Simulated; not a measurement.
Start of a relaxation of ReHg₃Ru:

```xyz
5
Lattice="4.4945 0.0000 0.0000 0.0000 4.4945 0.0000 0.0000 0.0000 4.5150" Properties=species:S:1:pos:R:3 pbc="T T T"
Re    2.2473    2.2473    2.2123
Hg    2.2473    2.2473    0.0858
Hg    2.2473    0.0000    2.3342
Hg    0.0000    2.2473    2.3342
Ru    0.0000    0.0000    0.0000
```

Computed with DFT PBE, scalar-relativistic, plane waves, PAW. Cutoff 420 eV, Gaussian smearing, Γ-centred meshes. Cell and atoms relax first on a coarse mesh and then on a finer one. In between, the cell is made exact in the group found at 0.06 Å. In metals the finer mesh still leaves noise of several meV/atom or more. The steps can't lower the symmetry of their start. Collinear spin is switched on along the way, since trial moments persisted in a coarse test.

A guess keeps its type if space group and coordination stay and the shape of the cell changes little (axis ratios within about 15 %, angles within 6°); the volume may change.

Q: Will the relaxed cell still be of the starting type?

A: It doesn't keep its type. The symmetry stays P4mm (No. 99). The volume per atom grows by 15.0 %, from 18.2 to 21.0 Å³. The shortest distance goes from 2.13 Å (Re–Hg) to 2.62 Å (Hg–Hg). The ratio c/a of the conventional cell changes by a factor of 2.06. Counting neighbours within 15 % of an atom's shortest distance, the start has Hg 2, Re 6, Ru 12 and the end Hg 1/6, Re 9, Ru 4. In detail, at the end Re is surrounded by 1 Hg at 2.71 Å, 4 Ru at 2.75 Å and 4 Hg at 2.98 Å; Hg on a site of symmetry 4mm has 1 Re at 2.71 Å, 4 Hg at 3.20 Å and 4 Ru at 3.21 Å; Ru has 4 Re at 2.75 Å; 1 more site not described.

Space group P4mm (No. 99). a = 3.701 Å, b = 3.701 Å, c = 7.654 Å, α = 90.00°, β = 90.00°, γ = 90.00°
| atom | site | symmetry | x | y | z |
| --- | --- | --- | --- | --- | --- |
| Re | 1b | 4mm | 0.5000 | 0.5000 | 0.2799 |
| Hg | 1b | 4mm | 0.5000 | 0.5000 | 0.9255 |
| Hg | 2c | 2mm. | 0.5000 | 0.0000 | 0.5848 |
| Ru | 1a | 4mm | 0.0000 | 0.0000 | 0.1680 |

Formation energies are uncorrected and refer to the elements' standard structures at the same level. The references include crystalline Hg.

Q: At what energy does it end?

A: +1.08 eV/atom. The separate elements lie lower, so it is unstable against them.

The last run used collinear spin, a 10×10×6 mesh (in the run's order of axes) for its 5-atom cell and Gaussian smearing of 0.10 eV. Spin–orbit coupling, which can matter for Hg and Re, is left out. A structure relaxed within its symmetry needn't be a true minimum.

In counts of neighbours, a slash parts the counts of unlike sites.

Wall-clock times with 5 atoms in the input, where recorded: PBE single point (2 runs), 8.1 to 28 s each; PBE cell relaxation (2 runs), 5.3 to 24 min each. They ran on one thread of Arm Neoverse V1. Launch command: `dft run input.yaml --threads 1 --pin off --max-ram 2560MiB --backend cpu --events-out ev --progress --plain --runs-dir out`. The times give a sense of scale, and aren't a controlled comparison. The hosts were shared with other jobs. The program was a development build.
